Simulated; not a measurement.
All numbers below come from DFT PBE, scalar-relativistic, plane waves, PAW. Cutoff 420 eV, Γ-centred meshes of about 0.25 Å⁻¹ or finer for metals and 0.3 Å⁻¹ for insulators (2π included), Gaussian smearing. These runs have no spin polarisation.

All energies are static (0 K, no zero-point motion).

Two relaxed structures of Ti2BN:

1.

```
Ti B N
1.0
     3.09228    0.00000    0.00000
     0.00000    3.09228    0.00000
     0.00000    0.00000    4.35688
Ti B N
2 1 1
Direct
  0.00000 0.00000 0.50000
  0.50000 0.50000 0.00000
  0.00000 0.00000 0.00000
  0.50000 0.50000 0.50000
```

2.

```
Ti B N
1.0
    -2.18786    2.18786    4.35266
     2.18786   -2.18786    4.35266
     2.18786    2.18786   -4.35266
Ti B N
4 2 2
Direct
  0.74232 0.74232 0.00000
  0.00768 0.50768 0.50000
  0.49232 0.99232 0.50000
  0.25768 0.25768 0.00000
  0.75000 0.25000 0.50000
  0.00000 0.00000 0.00000
  0.50000 0.50000 0.00000
  0.25000 0.75000 0.50000
```

**Question.** Which form is favoured at zero pressure, and by what margin per atom?

**Answer.** Cell 2 is lower, by 19 meV/atom. Cell 1 has space group P4/mmm (No. 123), 10.4 Å³/atom and no gap on its mesh; cell 2 has space group I4_1/amd (No. 141), 10.4 Å³/atom and no gap. In cell 1, around Ti on its first site lie 2 B at 2.18 Å and 4 N at 2.19 Å; around B lie 6 Ti at 2.18–2.19 Å; N has 6 Ti at 2.18–2.19 Å; 1 more site not described. In cell 2, Ti is surrounded by 3 N at 2.11–2.19 Å and 3 B at 2.19–2.24 Å; around B lie 6 Ti at 2.19–2.24 Å; around N lie 6 Ti at 2.11–2.19 Å. Both come from trial cells of a structure search, whose lowest cell (Cmcm, 10.2 Å³/atom) lies 183 meV/atom below the lower of the two.

The k mesh leaves some 4 meV/atom of noise in the energy of each metallic cell. Trial moments fell under 0.15 μB along the way in P4/mmm and I4_1/amd; another start might hold them. Cells relaxed within their symmetry can be saddle points. Some structure types and database cells were kept out of the candidates from the start, so a known form may be missing.

Time and hardware: 5 of the runs behind this (PBE cell relaxation; inputs of 4 to 8 atoms) needed 16 s to 10 min of wall time each (median 2 min), on one thread of Intel Xeon at 2.5 GHz (Skylake/Cascade Lake). Launch command: `dft run input.yaml --threads 1 --pin off --max-ram 2560MiB --backend cpu --events-out ev --progress --plain --runs-dir out`. The hosts were shared, so the times are rough. The program was a development build.
